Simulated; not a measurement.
Method: DFT PBE, scalar-relativistic, plane waves, PAW. All cells share a 420 eV cutoff and Γ-centred k meshes spaced at most about 0.3 Å⁻¹ (about 0.25 or finer for metals, 2π included). No spin polarisation.

Temperature and zero-point effects are left out.

Problem. Which of these relaxed structures of Be2P is the lowest in energy?
A.

```
CELL_PARAMETERS angstrom
-1.52081 1.52081 7.23850
1.52081 -1.52081 7.23850
1.52081 1.52081 -7.23850
ATOMIC_POSITIONS crystal
Be 0.43012 0.43012 0.00000
Be 0.18012 0.68012 0.50000
Be 0.31988 0.81988 0.50000
Be 0.56988 0.56988 0.00000
P 0.00000 0.00000 0.00000
P 0.75000 0.25000 0.50000
```

B.

```
CELL_PARAMETERS angstrom
-1.58631 1.58631 3.14009
1.58631 -1.58631 3.14009
1.58631 1.58631 -3.14009
ATOMIC_POSITIONS crystal
Be 0.33714 0.33714 0.00000
Be 0.66286 0.66286 0.00000
P 0.00000 0.00000 0.00000
```

C.

```
CELL_PARAMETERS angstrom
3.40223 0.00000 0.00000
-1.70111 2.94642 0.00000
0.00000 0.00000 4.22097
ATOMIC_POSITIONS crystal
Be 0.66667 0.33333 0.76540
Be 0.66667 0.33333 0.23460
P 0.00000 0.00000 0.00000
```

Solution. C. The next of these, B, lies 43 meV/atom higher. Forms: C P-6m2; B I4/mmm; A I4_1/amd. Counting P atoms around Be (those within 1.25 times the shortest such distance or 1.15 times the sum of covalent radii; a plus sign parts nearer from farther groups): C has Be 3; B has Be 1+4; A has Be 4. All come from invented guesses. Shaken at random and relaxed again, C falls into a cell with space group R3m (No. 160), 156 meV/atom lower and the lowest form computed, so it is a saddle point or a shallow minimum. Even the lowest of the cells shown lies +0.24 eV/atom against the elements.

In P-6m2, I4/mmm an odd number of electrons in the primitive cell allows no gap without spin; a larger cell or a magnetic state could open one. Cells without such a test can be saddle points. Some structure types and database cells were kept out of the candidates from the start, so a known form may be missing.
